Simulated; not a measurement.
Level of theory: DFT PBE, scalar-relativistic, plane waves, PAW. All cells share a 420 eV cutoff and Γ-centred k meshes spaced about 0.3 Å⁻¹ or finer (0.25 for metals, 2π included). No spin polarisation.

These are static total energies at zero pressure.

Two forms of GaSb₃ were relaxed alike.

A.

```
CELL_PARAMETERS angstrom
3.14429 0.00000 0.00000
0.00000 4.27868 0.00000
0.00000 0.00000 8.12091
ATOMIC_POSITIONS crystal
Ga 0.00000 0.50000 0.50000
Sb 0.50000 0.00000 0.27712
Sb 0.50000 0.00000 0.72288
Sb 0.50000 0.50000 0.00000
```

B.

```
CELL_PARAMETERS angstrom
3.03186 0.00000 0.00000
0.00000 3.19507 0.00000
0.00000 0.00000 11.21022
ATOMIC_POSITIONS crystal
Ga 0.00000 0.00000 0.00000
Sb 0.00000 0.50000 0.23592
Sb 0.00000 0.00000 0.50000
Sb 0.00000 0.50000 0.76408
```

Problem. Which is lower in energy, and by how much?

Solution. A is lower, by 60 meV/atom. A has space group Pmmm (No. 47), 27.3 Å³/atom and no gap on its mesh; B has space group Pmmm (No. 47), 27.1 Å³/atom and no gap. Counting Sb atoms around Ga (those within 1.25 times the shortest such distance or 1.15 times the sum of covalent radii, 1.27 where that leaves under three; the shortest distance is added where it exceeds 1.18 times the sum of covalent radii), A has Ga 8 from 3.2 Å and B has Ga 4 from 3.1 Å. B holds Sb–Sb nets (shortest 3.03 Å); in A the shortest Sb–Sb distance is 3.11 Å, near bonding range too. Even the lower one lies +0.09 eV/atom against the reference forms of the elements (uncorrected), so neither is stable at this level. Both come from trial cells of a structure search, whose lowest cell (P3m1, 31.0 Å³/atom) lies 110 meV/atom below the lower of the two.

Spin–orbit coupling, which can matter for Sb, is left out. Cells relaxed within their symmetry can be saddle points. Some candidate types were left out of the draw beforehand, so a known form may be missing.

Time and hardware: 3 of the runs behind this (PBE cell relaxation; inputs of 4 to 8 atoms) took 1.9 to 3.3 min of wall time each, on one thread of Intel Xeon 6975P-C (Granite Rapids). Launch command: `dft run input.yaml --threads 1 --pin off --max-ram 2560MiB --backend cpu --events-out ev --progress --plain --runs-dir out`. The hosts were shared with other jobs. The program was a development build.
